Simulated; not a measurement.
Ba$_{2}$ScOsO$_{6}$, a known structure type with other elements, at an estimated volume

```
Os Sc Ba O
1.0
     0.00000    4.04795    4.04795
     4.04795    0.00000    4.04795
     4.04795    4.04795    0.00000
Os Sc Ba O
1 1 2 6
Cartesian
  0.0000 0.0000 0.0000
  4.0479 4.0479 4.0479
  2.0240 2.0240 2.0240
  6.0719 6.0719 6.0719
  1.9279 4.0479 4.0479
  6.1679 4.0479 4.0479
  4.0479 1.9279 4.0479
  4.0479 6.1679 4.0479
  4.0479 4.0479 1.9279
  4.0479 4.0479 6.1679
```

Level: PBE, with U_eff = 3.54 eV on Os d (all-electron-ortho-atomic projectors), collinear spin; 420 eV; 5×5×5 Γ-centred mesh; fermi-dirac occupations (width 0.1 eV); the program, fixed geometry.

Magnetic state (reached from a saved solution, and it need not be the lowest): Os1 up.

Task: Where is the largest force?

Result: The largest is on O10 (and as large on other atoms): 1.62 eV/Å, components (0.00, 0.00, -1.62). It makes 180° with the line to a nearest neighbour, Os1 at 1.93 Å, pointing away from it.

Task: How large are the moments?

Result: Os1 +1.97 μB of spin moment in Bader basins; net size 2.99 μB a cell.

Task: What is the band gap?

Result: The gap on the k mesh is 0.77 eV; the mesh may miss the band edges, so the true gap of this level can be smaller.

Task: What is the character of the valence top and the conduction bottom?

Result: Within 0.7 eV of the edges, the states project mainly on O p (60 %) and Os d (33 %) below the gap and on Os d (57 %), O p (19 %) and Sc d (18 %) above it.

Task: What does the stress say?

Result: The pressure is 9.9 GPa (compression positive), so with the atoms held at these fractions the cell would first expand; the forces are large, so a full relaxation may end otherwise.

Origin: a known structure type with other elements, at an estimated volume, so it need not be a known compound. Caveats: an odd or shifted mesh can miss the band edges, so this level's true gap may be smaller; no spin-orbit coupling, which can shift this gap by tenths of an eV; atoms or cell far from equilibrium.

The run behind this (10 atoms in its input) took 36 s (wall time) on 2 threads (processor not recorded). The program was a development build.
